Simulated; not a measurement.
CuI built on the zincblende prototype, relaxed with r2SCAN: space group F-43m (No. 216), cubic; conventional cell a = 6.024 Å, 27.33 Å³ an atom. Cu has 4 I at 2.61 Å; I has 4 Cu at 2.61 Å. The cell was then strained (x, y and z are the cube axes), with the atoms relaxed again; stress is positive in compression. The values are computed, spin-unpolarised, and not measurements.

- Uniaxial -0.5 % along x, other directions held: r2SCAN's stress changes by +0.28 GPa along the strain and +0.19 GPa across it.
- Isotropic +1.0 % on every length: the pressure changes by -1.21 GPa, and the HSE06 gap (Γ) goes from 2.670 to 2.610 eV.
- Uniaxial strain of -1.61 % along [111], atoms relaxed: the xy stress changes by +0.248 GPa.

**Estimate C₁₁, C₁₂ and the bulk modulus from the uniaxial step.** With compression positive, C₁₁ ≈ −Δσ∥/ε = (-0.28)/(-0.0050) = 56 GPa and C₁₂ ≈ (-0.19)/(-0.0050) = 38 GPa; B = (C₁₁ + 2C₁₂)/3 = 44 GPa. A one-sided step carries third-order terms: it reads high by some per cent.

**What bulk modulus does the isotropic step give?** Δ ln V = 3 ln(1.0100) = +0.0299, so B ≈ −ΔP/Δ ln V = 41 GPa, against 44 GPa from C₁₁ and C₁₂; one-sided steps of finite size carry third-order terms.

**Give the volume deformation potential of that gap and its pressure coefficient.** a_V = ΔE_g/Δ ln V = (-0.060)/(+0.0299) = -2.01 eV; dE_g/dP = −a_V/B = +50 meV/GPa, with HSE06's gap and r2SCAN's modulus.

**Estimate C₄₄.** A strain ε along [111] has ε_xy = ε/3 = -0.00537, an engineering shear of 2ε/3, so C₄₄ ≈ −Δσ_xy/(2ε/3) = 23 GPa, atoms relaxed.

No spin-orbit coupling is included; it can move band edges with weight on the heavy atoms by tenths of an eV.

The meshes of the hybrids are coarse, so their gaps aren't converged to the digits shown.

Wall-clock times with 2 atoms in the input: r2SCAN single point (4 runs), 5.9 to 20 s each on 2 to 4 threads; HSE06 single point (2 runs), 2.6 to 4.4 min each on 2 threads. They ran on Arm Neoverse N1 (where recorded). Launch command of the longest: `dft run input.yaml --threads 2 --pin off --max-ram 2211MiB --backend cpu --events-out ev --progress --plain --runs-dir out`. This isn't a like-for-like benchmark. Some hosts were shared, so the times are rough. The program was a development build.
